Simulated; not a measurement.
input.yaml

```yaml
crystal:
  lattice:
    - [3.7726980145, 0.0, 0.0]
    - [-1.8863490072, 3.2672523214, 0.0]
    - [0.0, 0.0, 12.1127038589]
  atoms:
    - { symbol: La, position: [0.0, 0.0, 0.0] }
    - { symbol: La, position: [0.0, 1.0, 0.5] }
    - { symbol: La, position: [0.3333333333, 0.6666666667, 0.75] }
    - { symbol: La, position: [0.6666666667, 0.3333333333, 0.25] }
hamiltonian:
  xc: pbe
  pseudopotentials:
    kind: paw
    paw:
      La: "pseudopotentials/La.paw"
basis:
  ecutwfc: 420
  fft_grid_basis: typed
kpoints:
  mp_grid: { grid: [10, 10, 3], shift: [0, 0, 0] }
magnetization:
  spin_polarized: false
scf:
  occupations: { method: gaussian, width: 0.3 }
  lower_state_search: "off"
output:
  stress: true
  write_density: true
  write_potential: true
  elf: true
  volumetric_format: npy
```

and its output:

```
Engine: dft, x86_64-unknown-linux-gnu
Pseudopotentials: kind: paw
Pseudopotential: La, paw, valence charge 11, recommended cutoff 420 eV (normal) 
Functional definition: PBE
  parameter kappa = 0.804
  parameter beta = 0.06672455060314922
  exchange = pbe_x(kappa = kappa, mu = beta*pi^2/3)
  correlation = pbe_c(beta = beta)
Crystal: 4 atoms, lattice volume = 149.306 Å³
Basis set: ecut = 420 eV, 2933 PW (Γ)
Bands: 27, of which v1, the nominal top of the filled ones, is band 22 counted from 1 (21 counted from 0)
Symmetry: 24 space group operations
Space group: P63/mmc (ITA 194), of the structure as read, at distance tolerance 5.3e-5 Å
k-points: 28 of 300
Non-local potential: La, projectors of the file, l = 0: 3, l = 1: 2, l = 2: 2, l = 3: 3
PAW form: soft (Blöchl's): semilocal exchange-correlation on the pseudo side does not see the compensation charge
PAW one-centre angular grid: La, 590 points (default); XC on 64 Gauss nodes
Initial density: superposition of atomic densities (neutral atoms: chi_scale 0, normalization atom), corrected by the library's trained network
Initial wavefunctions: pseudopotential atomic-orbital guess
Functional: x = pbe(κ = 0.804, μ = 0.2195149727645171), c = pbe(β = 0.06672455060314922)
SCF iter   1: F=—  HF=-25000.532539 eV  |F-HF|=—  |Δ(HF+E_count)|=         —  Δρ=3.07e-3  dr2=1.32e-2  ethr=1.77e-3  ⟨swp⟩=6.1  Hψ=7800  notcnv=0
automatic band count: the SCF goes on with 32 bands, as 27 were too few: the levels above may hold too much charge
SCF iter   2: F=—  HF=-25000.533850 eV  |F-HF|=—  |Δ(HF+E_count)|=   1.31e-3  Δρ=1.93e-3  dr2=5.88e-3  ethr=3.01e-5  ⟨swp⟩=2.1  Hψ=1546  notcnv=0
SCF iter   3: F=—  HF=-25000.534960 eV  |F-HF|=—  |Δ(HF+E_count)|=   1.11e-3  Δρ=3.14e-4  dr2=1.71e-4  ethr=1.34e-5  ⟨swp⟩=2.5  Hψ=1394  notcnv=0
SCF iter   4: F=—  HF=-25000.534954 eV  |F-HF|=—  |Δ(HF+E_count)|=   6.02e-6  Δρ=1.21e-4  dr2=1.83e-5  ethr=3.88e-7  ⟨swp⟩=2.2  Hψ=1408  notcnv=0
SCF iter   5: F=—  HF=-25000.534962 eV  |F-HF|=—  |Δ(HF+E_count)|=   7.99e-6  Δρ=2.69e-5  dr2=1.05e-6  ethr=4.15e-8  ⟨swp⟩=2.5  Hψ=1430  notcnv=0
SCF iter   6: F=—  HF=-25000.534962 eV  |F-HF|=—  |Δ(HF+E_count)|=   3.54e-7  Δρ=9.01e-6  dr2=2.22e-7  ethr=2.27e-10  ⟨swp⟩=20.1  Hψ=8746  notcnv=0
SCF iter   7: F=-25000.534962 eV  HF=-25000.534962 eV  |F-HF|=6.73e-10  |Δ(HF+E_count)|=   9.76e-9  Δρ=2.58e-6  dr2=1.24e-8  ethr=2.27e-10  ⟨swp⟩=10.7  Hψ=6111  notcnv=0
SCF 1 converged in 7 iterations: F = -25000.534962 eV  dr2 = 1.24e-8
SCF converged after 7 iterations
Free energy (F): -25000.534962 eV
Harris-Foulkes:  -25000.534962 eV  (|F-HF|=6.73e-10)
Internal energy: -25000.232472 eV  (E = F + TS)
E sigma→0 (E₀):  -25000.383717 eV
Entropy (-TS):   -0.302490 eV (-75.622 meV/atom)
Fermi energy:    10.966851 eV
--- Per-component energies (eV) ---
  E_band       = -183.898907
  E_kinetic    = 771.240993
  E_local      = -1344.246537  (includes V_loc(G=0)·N_el)
  E_nonlocal   = 378.878009
  E_hartree    = 425.474678
  E_xc         = -556.668838
  E_vxc        = -589.430148  (∫ρ·V_xc dr)
  E_paw        = -21663.472614  (= ΣΔE_a)
  E_vpaw       = -251.287751  (= ΣTr[D̂ρ^β])
  E_aug_tail   = -0.000001  (compensation charges beyond the density's cutoff)
  E_ewald      = -3011.438162
  E_smearing   = -0.302490  (= −TS)
  E_closure    = 0.000000  (closes the sum)
  Σ components = -25000.534962   (vs F -25000.534962, Δ=0.00e0)
--- Stress (GPa, compression-positive) ---
        0.009044       0.000000      -0.000000
        0.000000       0.009044       0.000000
       -0.000000       0.000000       0.050950
  P = ⅓ Tr σ = 0.0230 GPa (0.230 kbar)
--- Band table (eV; the first three rows and the last of 28) ---
  k-point 0: bands = ["-21.8915", "-21.7945", "-21.7868", "-21.6864", "-6.2558", "-5.5992", "-5.5917", "-5.0666", "-5.0666", "-4.9742", "-4.9742", "-4.9706", "-4.9706", "-4.8757", "-4.8757", "-4.8439", "7.7571", "9.0854", "9.0898", "9.2226", "11.4663", "11.5961", "12.2125", "12.2144", "12.2171", "12.2171", "12.2958", "12.2958", "12.2990", "12.4246", "12.4246", "12.5059"]
  k-point 1: bands = ["-21.8782", "-21.8416", "-21.7389", "-21.7006", "-6.1714", "-5.9349", "-5.2336", "-5.0541", "-5.0541", "-5.0198", "-5.0198", "-4.9514", "-4.9244", "-4.9244", "-4.8888", "-4.8888", "7.9692", "8.5146", "9.2611", "9.3020", "11.6007", "11.9243", "11.9392", "12.2478", "12.2478", "12.2944", "12.2944", "12.3142", "12.3832", "12.4279", "12.4279", "12.4563"]
  k-point 2: bands = ["-21.8761", "-21.7831", "-21.7755", "-21.6795", "-6.2147", "-5.6145", "-5.6080", "-5.1683", "-5.0995", "-5.0492", "-5.0416", "-4.9974", "-4.9939", "-4.9793", "-4.8886", "-4.8615", "8.0179", "9.3193", "9.3268", "9.4653", "11.1737", "11.4078", "11.6599", "11.6973", "11.8548", "12.2832", "12.3191", "12.3746", "12.4504", "12.4890", "12.5426", "12.5801"]
  k-point 27: bands = ["-21.6688", "-21.6643", "-21.6490", "-21.6447", "-5.9683", "-5.9381", "-5.9284", "-5.8281", "-5.7023", "-5.6731", "-5.5665", "-5.5120", "-5.3191", "-5.2134", "-5.1692", "-5.1261", "9.9160", "9.9348", "10.3759", "10.6562", "10.7646", "10.9454", "10.9768", "11.0222", "11.7207", "11.8066", "11.8805", "11.9820", "12.4098", "12.4731", "12.5593", "12.5912"]
```

Command:

```sh
dft run input.yaml --threads 1 --pin off --max-ram 3584MiB --backend cpu --events-out ev --progress --plain --runs-dir out
```

On 1 thread of Intel(R) Xeon(R) Platinum 8259CL CPU @ 2.50GHz (Skylake/Cascade Lake) (shared host) this took about 23 s of wall time and 23 s of CPU time.
